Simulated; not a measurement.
Method: DFT PBE, scalar-relativistic, plane waves, PAW. Settings: cutoff 420 eV, Γ-centred meshes spaced at most about 0.3 Å⁻¹, and about 0.25 Å⁻¹ or finer for metals (2π included), Gaussian smearing. No spin polarisation.

Each guess is relaxed in cell and atoms at zero pressure, on a coarse mesh first where it starts far from rest and then on a converged one. The steps can't lower the symmetry of the start, but it can rise. Energies are static (0 K, no zero-point motion).

Two unrelaxed guesses for Ga2N:

A.

```
CELL_PARAMETERS angstrom
0.00000 2.88627 2.88627
2.88627 0.00000 2.88627
2.88627 2.88627 0.00000
ATOMIC_POSITIONS crystal
Ga 0.50000 0.50000 0.50000
Ga 0.75000 0.75000 0.75000
N 0.00000 0.00000 0.00000
```

B.

```
CELL_PARAMETERS angstrom
0.00000 3.04337 3.04337
3.04337 0.00000 3.04337
3.04337 3.04337 0.00000
ATOMIC_POSITIONS crystal
Ga 0.25000 0.25000 0.25000
Ga 0.75000 0.75000 0.75000
N 0.50000 0.50000 0.50000
```

Question: Which guess leads to the lower structure, and by how much?

Answer: B ends lower, by 255 meV/atom. A: F-43m at 16.0 Å³/atom → F-43m at 15.9 Å³/atom; B: Fm-3m at 18.8 Å³/atom → Fm-3m (anti-fluorite type) at 15.4 Å³/atom. Counting N atoms around Ga (those within 1.25 times the shortest such distance or 1.15 times the sum of covalent radii; the shortest distance is added where it is long for a bond; a slash parts the counts of unlike sites), the end of A has Ga 4 from 2.5 Å/6 from 2.9 Å and the end of B has Ga 4 from 2.5 Å. End of A. Conventional cell: a = 5.761 Å. Ga on its first site is surrounded by 4 Ga at 2.49 Å and 6 N at 2.88 Å; Ga on its second site has 4 Ga at 2.49 Å and 4 N at 2.49 Å; around N lie 4 Ga at 2.49 Å and 6 Ga at 2.88 Å. End of B. Conventional cell: a = 5.702 Å. Around Ga lie 4 N at 2.47 Å and 6 Ga at 2.85 Å; N has 8 Ga at 2.47 Å.

Ends held by symmetry can be saddle points. Neither end is the lowest form computed: that has space group C222 (No. 21) and lies 0.77 eV/atom below the better end. Even the lowest of the cells shown lies +0.80 eV/atom against the elements. In Fm-3m, F-43m an odd number of electrons in the primitive cell allows no gap without spin; a larger cell or a magnetic state could open one. Some structure types and database cells were kept out of the candidates from the start, so a known form may be missing.
